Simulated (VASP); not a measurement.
# BeTe in VASP: how settings move the r2SCAN single point

Aim: see what changed inputs do to the r2SCAN single point of BeTe built on the zincblende prototype, under +3.2 % biaxial strain in the (111) plane, free along [111].

The runs shown are made with VASP 6.6.1. PAW datasets, plane waves. Spin-unpolarised throughout; all numbers are computed.

## 1. The system as given

The cell comes from an earlier relaxation with r2SCAN in another program, then strained, with the atoms relaxed again.

Space group R3m (No. 160), trigonal; conventional cell a = 4.127 Å, c = 9.686 Å, 23.81 Å³ an atom. Near Be stand 4 Te at 2.45–2.51 Å; near Te stand 4 Be at 2.45–2.51 Å.

Structure file:

```xyz
2
Lattice="-0.0812 2.8368 2.8368 2.8368 -0.0812 2.8368 2.8368 2.8368 -0.0812" Properties=species:S:1:pos:R:3 pbc="T T T"
Be   -0.0078   -0.0078   -0.0078
Te    1.4058    1.4058    1.4058
```

## 2. The reference run

INCAR reads:

```
ENCUT = 520.000000
SIGMA = 0.010000
EDIFF = 1.00e-07
ALGO = Normal
METAGGA = R2SCAN
PREC = Accurate
IBRION = -1
ISIF = 2
ISMEAR = 0
NBANDS = 11
NELM = 120
NSW = 0
LASPH = .TRUE.
LCHARG = .FALSE.
LWAVE = .FALSE.
LREAL = .FALSE.
```

KPOINTS reads:

```
KPOINTS created by Atomic Simulation Environment
0
Gamma
8 8 8
0 0 0
```

POSCAR reads:

```
Be Te
 1.0000000000000000
    -0.0812157754000000    2.8367923533999999    2.8367923533999999
     2.8367923533999999   -0.0812157754000000    2.8367923533999999
     2.8367923533999999    2.8367923533999999   -0.0812157754000000
 Be  Te
   1   1
Cartesian
 -0.0077512726149652 -0.0077512726149652 -0.0077512726149652
  1.4058435054649649  1.4058435054649647  1.4058435054649652
```

A file KPOINTS_OPT adds named points for the levels; it doesn't enter the self-consistent loop.

Potentials: the recommended PBE PAW datasets, 8 valence electrons.

On the command line:

```bash
$ mpirun -np 1 vasp_std
```

The closing lines of the self-consistent loop in OSZICAR:

```text
DAV:  11    -0.306494379323E+02   -0.38437E-05   -0.14319E-05  1692   0.289E-02    0.148E-02
DAV:  12    -0.306494388786E+02   -0.94625E-06   -0.61813E-07  1620   0.648E-03    0.167E-03
DAV:  13    -0.306494389124E+02   -0.33797E-07   -0.29670E-07  1657   0.252E-03
   1 F= -.30649439E+02 E0= -.30649439E+02  d E =-.165550E-41
```

Run time: 60 s. Hardware: 1 MPI rank of Intel Xeon 6975P-C, shared host; peak memory 0.19 GiB.

Values of the reference: energy (σ→0) -30.6494 eV, pressure -2.54 GPa, gap on the mesh 2.26 eV.

## 3. Altered input 1

INCAR: that of step 2 with these lines changed.

```diff
@@ -5,3 +5,2 @@
 METAGGA = R2SCAN
-PREC = Accurate
 IBRION = -1
@@ -16 +15,3 @@
 LREAL = .FALSE.
+PREC = Medium
+NELECT = 7.5
```

KPOINTS is that of step 2.

POSCAR is that of step 2.

On the command line:

```bash
$ mpirun -np 1 vasp_std
```

Printed to the terminal (iteration lines stand in OSZICAR):

```text
POSCAR found type information on POSCAR BeTe
 POSCAR found :  2 types and       2 ions
 -----------------------------------------------------------------------------
|                                                                             |
|                                                                             |
|     You enforced a specific xc type in the INCAR file but a different       |
|     I HOPE YOU KNOW WHAT YOU ARE DOING!                                     |
|                                                                             |
 -----------------------------------------------------------------------------

 LDA part: xc-table for (None), standard interpolation
 POSCAR, INCAR and KPOINTS ok, starting setup
 FFT: planning ... GRIDC
 FFT: planning ... GRID_SOFT
 FFT: planning ... GRID
 WAVECAR not read
 entering main loop
 the old and the new charge density differ
    0.406E+00
```

OSZICAR:

```text
N       E                     dE             d eps       ncg     rms          rms(c)
DAV:   1    -0.846857433250E+01   -0.84686E+01   -0.27811E+03  1430   0.497E+02
DAV:   2    -0.322553905215E+02   -0.23787E+02   -0.22871E+02  1816   0.861E+01
DAV:   3    -0.333195417288E+02   -0.10642E+01   -0.10534E+01  1861   0.192E+01
DAV:   4    -0.333302541373E+02   -0.10712E-01   -0.10711E-01  1725   0.222E+00
DAV:   5    -0.333304488748E+02   -0.19474E-03   -0.19474E-03  1808   0.290E-01    0.406E+00
DAV:   6    -0.324158348579E+02    0.91461E+00   -0.25733E-01  1517   0.272E+00    0.248E+00
DAV:   7    -0.324370588570E+02   -0.21224E-01   -0.49126E-02  1747   0.128E+00    0.518E-01
DAV:   8    -0.324394409592E+02   -0.23821E-02   -0.27437E-03  1811   0.394E-01    0.108E-01
DAV:   9    -0.324397762699E+02   -0.33531E-03   -0.71666E-04  1713   0.158E-01    0.379E-02
DAV:  10    -0.324398196104E+02   -0.43340E-04   -0.61400E-05  1746   0.512E-02    0.128E-02
DAV:  11    -0.324398195907E+02    0.19709E-07   -0.56778E-06  1649   0.191E-02    0.178E-03
DAV:  12    -0.324398195867E+02    0.39235E-08   -0.18628E-07  1749   0.260E-03
   1 F= -.32439820E+02 E0= -.32439747E+02  d E =-.145689E-03
```

OUTCAR, selected sections:

```text
k-points           NKPTS =     65   k-points in BZ     NKDIM =     65   number of bands    NBANDS=     11

   NELECT =       7.5000    total number of electrons

   dimension x,y,z NGX =    24 NGY =   24 NGZ =   24
   dimension x,y,z NGXF=    28 NGYF=   28 NGZF=   28

  energy-cutoff  :      520.00
  volume of cell :       47.62
      direct lattice vectors                 reciprocal lattice vectors
    -0.081215775  2.836792353  2.836792353    -0.168861317  0.173838208  0.173838208
     2.836792353 -0.081215775  2.836792353     0.173838208 -0.168861317  0.173838208
     2.836792353  2.836792353 -0.081215775     0.173838208  0.173838208 -0.168861317

 k-points in reciprocal lattice and weights: KPOINTS created by Atomic Simulation Env
   0.00000000  0.00000000  0.00000000       0.002
   0.12500000 -0.00000000 -0.00000000       0.012
   0.25000000 -0.00000000 -0.00000000       0.012
   0.37500000 -0.00000000 -0.00000000       0.012
   0.50000000 -0.00000000 -0.00000000       0.006
   0.12500000  0.12500000 -0.00000000       0.012
   0.25000000  0.12500000 -0.00000000       0.023
   0.37500000  0.12500000 -0.00000000       0.023
[... 57 more k-points ...]

 E-fermi :   3.2115

 k-point     1 :       0.0000    0.0000    0.0000
  band No.  band energies     occupation
      1      -8.2054      2.00000
      2       4.0781      0.00000
      3       4.0781      0.00000
      4       4.2913      0.00000
      5       8.1074      0.00000
      6       8.2770      0.00000
      7       8.2770      0.00000
      8       8.9130      0.00000
      9      13.4643      0.00000
     10      14.9764      0.00000
     11      14.9764      0.00000

 k-point     2 :       0.1250   -0.0000   -0.0000
  band No.  band energies     occupation
      1      -8.0705      2.00000
      2       2.8985      2.00000
      3       3.8992      0.00000
      4       4.0634      0.00000
      5       8.2159      0.00000
      6       8.5813      0.00000
      7       8.9612      0.00000
      8       9.5993      0.00000
      9      13.8625      0.00000
     10      14.1575      0.00000
     11      14.3847      0.00000

 k-point     3 :       0.2500   -0.0000   -0.0000
  band No.  band energies     occupation
      1      -7.7034      2.00000
      2       1.0130      2.00000
      3       3.5465      0.00000
      4       3.6610      0.00000
      5       8.0500      0.00000
      6       9.1119      0.00000
      7       9.4403      0.00000
      8      11.6103      0.00000
      9      13.7916      0.00000
     10      14.0919      0.00000
     11      14.3951      0.00000

 k-point     4 :       0.3750   -0.0000   -0.0000
  band No.  band energies     occupation
      1      -7.2503      2.00000
      2      -0.4664      2.00000
      3       3.2637      0.00000
      4       3.3389      0.00000
      5       7.8718      0.00000
      6       9.3213      0.00000
      7       9.6136      0.00000
      8      12.9348      0.00000
      9      14.4774      0.00000
     10      14.6582      0.00000
     11      15.4743      0.00000

[... the tables of k-points 5 to 65 left out ...]

  Total       -5.5964949     -5.5964949     -5.5964949      0.3145345      0.3145345      0.3145345
  in kB     -188.3032811   -188.3032811   -188.3032811     10.5830323     10.5830323     10.5830323
  external PRESSURE =    -188.3032811 kB  Pullay stress =       0.0000000 kB

 POSITION                                       TOTAL-FORCE (eV/Angst)
 -----------------------------------------------------------------------------------
      5.58462      5.58462      5.58462        -0.118378     -0.118378     -0.118378
      1.40584      1.40584      1.40584         0.118378      0.118378      0.118378
 -----------------------------------------------------------------------------------
    total drift:                                0.001032      0.001032      0.001031

  FREE ENERGIE OF THE ION-ELECTRON SYSTEM (eV)
  ---------------------------------------------------
  free  energy   TOTEN  =       -32.4398195867 eV

  energy  without entropy=      -32.4396738975  energy(sigma->0) =      -32.43974674
```

Run time: 18 s. Hardware: 1 MPI rank of Intel Xeon 6975P-C, shared host; peak memory 0.14 GiB.

Changed: PREC = Medium, NELECT = 7.5. The run ends normally. Its total energy is on another scale than the reference's; the pressure goes from -2.5 to -18.8 GPa. The pressure of a charged cell depends on the background and is no physical response. The cell is charged, with a uniform background to balance it.

## 4. Altered input 2

INCAR reads:

```
ENCUT = 520.000000
EDIFF = 1.00e-07
ALGO = Normal
METAGGA = R2SCAN
PREC = Accurate
IBRION = -1
ISIF = 2
NBANDS = 11
NELM = 120
NSW = 0
LASPH = .TRUE.
LCHARG = .FALSE.
LWAVE = .FALSE.
LREAL = .FALSE.
ISMEAR = 1
SIGMA = 0.3
```

KPOINTS is that of step 2.

POSCAR is that of step 2.

On the command line:

```bash
$ mpirun -np 1 vasp_std
```

Printed to the terminal (iteration lines stand in OSZICAR):

```text
POSCAR found type information on POSCAR BeTe
 POSCAR found :  2 types and       2 ions
 -----------------------------------------------------------------------------
|                                                                             |
|                                                                             |
|     You enforced a specific xc type in the INCAR file but a different       |
|     I HOPE YOU KNOW WHAT YOU ARE DOING!                                     |
|                                                                             |
 -----------------------------------------------------------------------------

 LDA part: xc-table for (None), standard interpolation
 POSCAR, INCAR and KPOINTS ok, starting setup
 FFT: planning ... GRIDC
 FFT: planning ... GRID_SOFT
 FFT: planning ... GRID
 WAVECAR not read
 entering main loop
```

OSZICAR:

```text
N       E                     dE             d eps       ncg     rms          rms(c)
DAV:   1    -0.417969553040E+01   -0.41797E+01   -0.33750E+03  1430   0.601E+02
DAV:   2    -0.305075138517E+02   -0.26328E+02   -0.25266E+02  1816   0.925E+01
DAV:   3    -0.317341751672E+02   -0.12267E+01   -0.12241E+01  1861   0.211E+01
DAV:   4    -0.317462908338E+02   -0.12116E-01   -0.12115E-01  1725   0.242E+00
DAV:   5    -0.317464921203E+02   -0.20129E-03   -0.20128E-03  1808   0.305E-01    0.423E+00
DAV:   6    -0.306397340506E+02    0.11068E+01   -0.15443E-01  1514   0.258E+00    0.306E+00
DAV:   7    -0.306505614670E+02   -0.10827E-01   -0.13563E-01  1648   0.215E+00    0.376E-01
DAV:   8    -0.306482989191E+02    0.22625E-02   -0.81294E-03  1688   0.437E-01    0.394E-01
DAV:   9    -0.306489392298E+02   -0.64031E-03   -0.79698E-04  1673   0.192E-01    0.143E-01
DAV:  10    -0.306489923589E+02   -0.53129E-04   -0.11376E-04  1758   0.636E-02    0.391E-02
DAV:  11    -0.306489961661E+02   -0.38072E-05   -0.14139E-05  1701   0.288E-02    0.148E-02
DAV:  12    -0.306489971082E+02   -0.94215E-06   -0.60576E-07  1608   0.644E-03    0.172E-03
DAV:  13    -0.306489971437E+02   -0.35475E-07   -0.29571E-07  1660   0.251E-03
   1 F= -.30648997E+02 E0= -.30649519E+02  d E =0.156557E-02
```

From OUTCAR:

```text
k-points           NKPTS =     65   k-points in BZ     NKDIM =     65   number of bands    NBANDS=     11

   NELECT =       8.0000    total number of electrons

   dimension x,y,z NGX =    30 NGY =   30 NGZ =   30
   dimension x,y,z NGXF=    60 NGYF=   60 NGZF=   60

  energy-cutoff  :      520.00
  volume of cell :       47.62
      direct lattice vectors                 reciprocal lattice vectors
    -0.081215775  2.836792353  2.836792353    -0.168861317  0.173838208  0.173838208
     2.836792353 -0.081215775  2.836792353     0.173838208 -0.168861317  0.173838208
     2.836792353  2.836792353 -0.081215775     0.173838208  0.173838208 -0.168861317

 k-points in reciprocal lattice and weights: KPOINTS created by Atomic Simulation Env
   0.00000000  0.00000000  0.00000000       0.002
   0.12500000 -0.00000000 -0.00000000       0.012
   0.25000000 -0.00000000 -0.00000000       0.012
   0.37500000 -0.00000000 -0.00000000       0.012
   0.50000000 -0.00000000 -0.00000000       0.006
   0.12500000  0.12500000 -0.00000000       0.012
   0.25000000  0.12500000 -0.00000000       0.023
   0.37500000  0.12500000 -0.00000000       0.023
[... 57 more k-points ...]

 E-fermi :   4.3873

 k-point     1 :       0.0000    0.0000    0.0000
  band No.  band energies     occupation
      1      -8.1280      2.00000
      2       4.1504      1.97473
      3       4.1504      1.97473
      4       4.4034      0.90925
      5       8.0060     -0.00000
      6       8.1787     -0.00000
      7       8.1787     -0.00000
      8       8.8478     -0.00000
      9      13.1771      0.00000
     10      14.8688      0.00000
     11      14.8688      0.00000

 k-point     2 :       0.1250   -0.0000   -0.0000
  band No.  band energies     occupation
      1      -7.9888      2.00000
      2       2.9242      2.00000
      3       3.9620      2.06221
      4       4.1604      1.95597
      5       8.1237     -0.00000
      6       8.4947     -0.00000
      7       8.8620     -0.00000
      8       9.5660     -0.00000
      9      13.5901      0.00000
     10      13.9804      0.00000
     11      14.2127      0.00000

 k-point     3 :       0.2500   -0.0000   -0.0000
  band No.  band energies     occupation
      1      -7.6083      2.00000
      2       0.9918      2.00000
      3       3.5956      2.00122
      4       3.7419      2.00952
      5       7.9591     -0.00000
      6       9.0337     -0.00000
      7       9.3385     -0.00000
      8      11.5496      0.00000
      9      13.6007      0.00000
     10      13.8484      0.00000
     11      14.1853      0.00000

 k-point     4 :       0.3750   -0.0000   -0.0000
  band No.  band energies     occupation
      1      -7.1336      2.00000
      2      -0.5248      2.00000
      3       3.3055      2.00000
      4       3.4114      2.00004
      5       7.7797     -0.00000
      6       9.2258     -0.00000
      7       9.4867     -0.00000
      8      12.7197      0.00000
      9      14.2681      0.00000
     10      14.4929      0.00000
     11      15.3534      0.00000

[... the tables of k-points 5 to 65 left out ...]

  Total       -0.7561520     -0.7561520     -0.7561520      0.3958265      0.3958265      0.3958265
  in kB      -25.4419775    -25.4419775    -25.4419775     13.3182325     13.3182325     13.3182325
  external PRESSURE =     -25.4419775 kB  Pullay stress =       0.0000000 kB

 POSITION                                       TOTAL-FORCE (eV/Angst)
 -----------------------------------------------------------------------------------
      5.58462      5.58462      5.58462        -0.009078     -0.009078     -0.009078
      1.40584      1.40584      1.40584         0.009078      0.009078      0.009078
 -----------------------------------------------------------------------------------
    total drift:                                0.000283      0.000283      0.000283

  FREE ENERGIE OF THE ION-ELECTRON SYSTEM (eV)
  ---------------------------------------------------
  free  energy   TOTEN  =       -30.6489971437 eV

  energy  without entropy=      -30.6505627170  energy(sigma->0) =      -30.64951900
```

Wall time 54 s (1 MPI rank of Intel Xeon 6975P-C, shared host); peak memory 0.18 GiB.

Changed: ISMEAR = 1, SIGMA = 0.3. The run ends normally. Against the reference the energy moves by less than 0.1 meV/atom. Methfessel–Paxton smearing doesn't suit an insulator: it can give occupations over two and under zero at the band edges, with a Fermi level inside a band.

## 5. Side by side

| run | changed | ending | energy change (meV/atom) | pressure (GPa) | gap on the mesh (eV; negative: overlap) | electronic steps | time | usable |
| --- | --- | --- | --- | --- | --- | --- | --- | --- |
| ref. | – | converged | 0 | -2.5 | 2.26 | 13 | 60 s | yes |
| 1 | PREC = Medium, NELECT = 7.5 | converged | – | -18.8 | – | 12 | 18 s | no |
| 2 | ISMEAR = 1, SIGMA = 0.3 | converged | 0.0 | -2.5 | 2.26 | 13 | 54 s | no |

**Reading.** Of 2 altered inputs, 2 ended normally on a faulty or unsound input.
